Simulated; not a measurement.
Two states of Ca3EuZn8P8O8

```
CELL_PARAMETERS angstrom
7.80953 4.66309 0.06291
-5.17454 9.27109 -0.08542
0.07820 -0.02788 8.16060
ATOMIC_POSITIONS crystal
Zn 0.32704 0.50156 0.70184
Zn 0.33632 0.99079 0.68510
Zn 0.83363 0.26067 0.69795
Zn 0.83879 0.74860 0.69164
Zn 0.17922 0.25279 0.31216
Zn 0.15010 0.75038 0.30891
Zn 0.66757 0.99991 0.31098
Zn 0.66931 0.49873 0.30573
O 0.33548 0.50344 0.46415
O 0.32734 0.99534 0.45006
O 0.83542 0.24838 0.45545
O 0.83127 0.74515 0.46036
O 0.16346 0.24294 0.53538
O 0.16605 0.76267 0.54062
O 0.67325 0.99579 0.54889
O 0.66573 0.49554 0.55346
Ca 0.99867 0.00713 0.00176
Eu 0.00626 0.49373 0.00781
Ca 0.50158 0.75120 0.99636
Ca 0.50744 0.24563 0.00442
P 0.33247 0.50117 0.24552
P 0.33898 0.99906 0.25741
P 0.82857 0.24795 0.25826
P 0.84048 0.75034 0.25220
P 0.16031 0.25185 0.75104
P 0.17650 0.75000 0.74062
P 0.67821 0.99754 0.74667
P 0.65617 0.49802 0.75750
```

The numbers come from plane-wave PAW DFT: PBE, 420 eV, 2×2×3 (shifted by 0.5, 0, 0 steps) k points, fermi-dirac occupations (width 0.1 eV). Nothing was relaxed.

State A: no moments (no spin polarisation). State B: Eu18 up (collinear spin).

Question: Which state is lower, and how do they differ?

Answer: State B is lower by 268.1 meV an atom at zero smearing; in free energy at this smearing B lies -252.8 meV an atom from A.

```json
{"state": "A", "free energy (meV/atom)": "252.8", "largest moment in a small sphere (μB)": "0.00", "net moment (μB/cell)": "0.00", "gap on mesh (eV)": "metal", "pressure (GPa)": "-8.7", "largest force (eV/Å)": "3.71"}
{"state": "B", "free energy (meV/atom)": "0.0", "largest moment in a small sphere (μB)": "6.92", "net moment (μB/cell)": "6.96", "gap on mesh (eV)": "metal", "pressure (GPa)": "-8.6", "largest force (eV/Å)": "3.68"}
```

Origin: a cell with a point defect, so it need not be a known compound. Caveats: semilocal functionals often miss the gap of such magnets; the k mesh is coarse if the cell is a metal; atoms or cell far from equilibrium; f shells without a U or exact exchange are poorly placed; open f shell without moments; odd electron count without spin polarisation, so a magnetic state may lie lower.

Timing: of two timed runs behind this (inputs of 28 atoms), the shorter needed 3.3 min of wall time and the longer 3.9 min, on 4 threads (processor not recorded). The program was a development build.
